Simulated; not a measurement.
Elements on the sites of an ideal hcp lattice, at a guessed lattice constant:

```
CELL_PARAMETERS angstrom
2.87419 -4.97824 0.00000
2.87419 4.97824 0.00000
0.00000 0.00000 9.19740
ATOMIC_POSITIONS crystal
Si 0.33333 0.16667 0.12500
Si 0.83333 0.16667 0.12500
Si 0.83333 0.66667 0.12500
Si 0.83333 0.66667 0.62500
Si 0.66667 0.33333 0.37500
Si 0.66667 0.33333 0.87500
Si 0.66667 0.83333 0.87500
Si 0.16667 0.83333 0.37500
Ti 0.33333 0.16667 0.62500
Ti 0.83333 0.16667 0.62500
Ti 0.33333 0.66667 0.12500
Ti 0.33333 0.66667 0.62500
Ti 0.16667 0.33333 0.37500
Ti 0.16667 0.33333 0.87500
Ti 0.66667 0.83333 0.37500
Ti 0.16667 0.83333 0.87500
```

Cell and atoms were relaxed without symmetry on coarser meshes and computed once more. Method: DFT PBEsol, scalar-relativistic, plane waves, PAW.

Settings: cutoff 420 eV, Γ-centred mesh 8×7×4 on the computed 16-atom cell, Gaussian smearing of 0.10 eV; no spin polarisation.

The relaxation ran on 3×3×2 (shifted) and then 5×5×2 k points with a smearing of 0.1 eV, from sites shaken by 0.02 Å.

Q: What does the relaxation give?

A: A volume of 14.72 Å³/atom and no gap on the mesh. It lies 0.49 eV/atom below the elements' standard states (static lattices, no corrections for gases). The atoms leave their sites by 0.60 Å (root mean square) and 0.91 Å at most, and the cell stretches by up to 15.1 % at fixed volume, so the lattice hasn't survived.

```xyz
16
Lattice="2.5580 -4.4306 0.5042 2.7870 4.5628 -0.2521 0.4032 -0.6984 9.8827" Properties=species:S:1:pos:R:3 pbc="T T T"
Si    1.4271   -0.6069    0.7956
Si    2.8477   -3.0675    2.1698
Si    3.8290   -0.8606    1.4828
Si    4.2373   -1.0905    6.4241
Si    3.2456   -2.2894    4.4630
Si    2.7032   -1.3498    8.3851
Si    3.9657    0.6796    8.5832
Si    3.0763    2.2199    3.7608
Ti    1.5200   -1.2412    6.0118
Ti    2.7482   -3.3683    6.8363
Ti    3.1056    1.6755    1.2307
Ti    2.8591    1.0675    6.1720
Ti    1.8302   -0.1845    3.3468
Ti    1.2605    0.8026    8.9971
Ti    4.5061    0.0803    3.8690
Ti    2.8276    2.9876    8.4750
```

Cost: 2 runs of about 13 core-minutes in all (earlier runs that led there not counted), on Arm Neoverse V2 (shared hosts).